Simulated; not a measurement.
This run works on a generated trial structure, not on a known crystal.

Input and command of a plane-wave DFT calculation:

```yaml
crystal:
  lattice:
    - [4.2477348958, -4.2518888191, 0.0]
    - [4.2477348958, 4.2518888191, 0.0]
    - [-4.2289599648, 0.0, 5.9905019557]
  atoms:
    - { symbol: Sn, position: [0.0103606289, 0.0103606289, 0.9868667661] }
    - { symbol: Pb, position: [0.5011207105, 0.5011207105, 0.9898515557] }
    - { symbol: Pb, position: [0.755031618, 0.256401908, 0.500112742] }
    - { symbol: Pb, position: [0.256401908, 0.755031618, 0.500112742] }
    - { symbol: S, position: [0.7571867463, 0.7571867463, 0.5234704714] }
    - { symbol: S, position: [0.2592997874, 0.2592997874, 0.515459599] }
    - { symbol: S, position: [0.4629880487, 0.997890103, 0.9921229401] }
    - { symbol: S, position: [0.997890103, 0.4629880487, 0.9921229401] }
basis:
  ecutwfc: 420
kpoints:
  mp_grid: { grid: [8, 8, 6] }
hamiltonian:
  xc: pbe
scf:
  occupations: { method: gaussian, width: 0.01 }
output:
  forces: true
  stress: true
  eigenvalues: true
relax:
  adjacent_minimum: "off"
  f_tol: 0.01
  max_steps: 80
  cell: { stress_tol: 0.05 }
```

```bash
dft run input.yaml --threads 1 --pin off --max-ram 2560MiB --backend cpu --events-out ev --progress --plain --runs-dir out
```

Processor: AMD EPYC 9R45 96-Core Processor (Zen 5), 1 thread, on a host shared with other jobs.

Estimate time, memory and problem size.

About 4.1 min, peak memory 1.1 GiB. It solves 48 bands at 114 k points (after reduction by symmetry) with about 4197 plane waves (on the last cell), in 40 SCF iterations over 7 ionic steps.
